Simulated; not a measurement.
Notes on K2HgO2

```
O Hg K
1.0
     0.00000    4.06324    0.00000
     4.06324    0.00000    0.00000
     2.03162    2.03162   -6.77674
O Hg K
2 1 2
Direct
  0.13600 0.13600 0.72800
  0.86400 0.86400 0.27200
  0.00000 0.00000 0.00000
  0.34300 0.34300 0.31400
  0.65700 0.65700 0.68600
```

Single point with PBE, no spin polarisation. Cutoff 420 eV, PAW datasets, 7×7×7 Γ-centred k mesh, fermi-dirac filling (width 0.0331 eV).

Electronic structure: The gap is 2.23 eV, indirect (the least direct gap found is 2.45 eV).
Forces: The largest is on O1 (and as large on other atoms): 3.91 eV/Å, components (0.00, 0.00, 3.91). It makes 180° with the line to a nearest neighbour, Hg3 at 1.84 Å, pointing away from it.
Charges: Bader charges in e: K +0.82, Hg +0.63, O -1.14. In the mean K gives up most and O takes most.
Contacts: O–Hg at 1.84 Å: least valence density 1.32 e/Å³ and ELF 0.39 there. K–O at 2.81 Å: least valence density 0.09 e/Å³ and ELF 0.03 there, a closed-shell (ionic or weak) contact. These are pseudo-fields; inside the PAW spheres they differ from the all-electron ones.

Origin: a known structure type with other elements, at an estimated volume, so it need not be a known compound. Caveats: no spin-orbit coupling, which can shift this gap by tenths of an eV; atoms or cell far from equilibrium.

Cost: the run behind this (5 atoms in its input) took 26 s (wall time) on one thread (processor not recorded). The program was a development build.
